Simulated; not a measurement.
Relaxing an invented Zn₆O structure

Method: DFT PBE, scalar-relativistic, plane waves, PAW. Cutoff 420 eV, Gaussian smearing, Γ-centred meshes. Cell and atoms relax first on a coarse mesh, the cell is then made exact in the group found at 0.06 to 0.08 Å, and last on a converged mesh; the steps can't lower the symmetry of their start. No spin polarisation.

Recipe of this trial structure of Zn₆O: random cell by space group and Wyckoff sites (I4/mmm, No. 139). The dimensions are guesses.

```
Zn O
1.0
    -3.18908    3.18908    2.58693
     3.18908   -3.18908    2.58693
     3.18908    3.18908   -2.58693
Zn O
6 1
Direct
  0.75000 0.25000 0.50000
  0.25000 0.75000 0.50000
  0.83367 0.83367 0.66733
  0.16633 0.16633 0.33267
  0.83367 0.16633 0.00000
  0.16633 0.83367 0.00000
  0.50000 0.50000 0.00000
```

Energies over the elements count from the elements' standard structures at the same level (O₂ as a molecule), with no fitted energy shifts.

Question: Which structure results?

Answer: The symmetry stays I4/mmm (No. 139). The volume per atom grows by 12.4 %, from 15.0 to 16.9 Å³. The shortest distance goes from 2.12 Å (Zn–Zn) to 2.01 Å (Zn–O). The ratio c/a of the conventional cell changes by a factor of 0.88. The end is written in a standard setting, so origin, axes and order of atoms can differ from the start's. Conventional cell: a = 6.916 Å, c = 4.947 Å. Zn on a site of symmetry -4m2 is surrounded by 2 Zn at 2.47 Å and 8 Zn at 2.78 Å; around Zn on a site of symmetry m2m lie 1 O at 2.01 Å and 8 Zn at 2.63–2.84 Å; O has 4 Zn at 2.01 Å.

```cif
data_structure
_symmetry_space_group_name_H-M 'I4/mmm'
_symmetry_Int_Tables_number 139
_cell_length_a 6.9164
_cell_length_b 6.9164
_cell_length_c 4.9473
_cell_angle_alpha 90.000
_cell_angle_beta 90.000
_cell_angle_gamma 90.000
_cell_volume 236.67
loop_
_atom_site_label
_atom_site_type_symbol
_atom_site_symmetry_multiplicity
_atom_site_Wyckoff_symbol
_atom_site_fract_x
_atom_site_fract_y
_atom_site_fract_z
_atom_site_occupancy
Zn1 Zn 4 d 0.00000 0.50000 0.25000 1
Zn2 Zn 8 h 0.70503 0.70503 0.00000 1
O1 O 2 b 0.00000 0.00000 0.50000 1
```

Question: Give its energy and gap.

Answer: The energy over the elements is −0.21 eV/atom and the gap on the 8×8×8 mesh of the 7-atom cell is 0 eV (a metal).

The last run used Gaussian smearing of 0.10 eV. Symmetry constrained the relaxation, so the result can be a saddle point. Another cell of the same search, in P3m1, lies 79 meV/atom lower, so this cell isn't the stable form at this level.

Wall time of the runs with 7 atoms in the input, where recorded: PBE single point (2 runs), 24 s each; PBE cell relaxation (3 runs), 69 s to 3.9 min each. They ran on one thread of Arm Neoverse V2. Launch command: `dft run input.yaml --threads 1 --pin off --max-ram 2560MiB --backend cpu --events-out ev --progress --plain --runs-dir out`. This isn't a like-for-like benchmark. The hosts were shared, so the times are rough. The program was a development build.
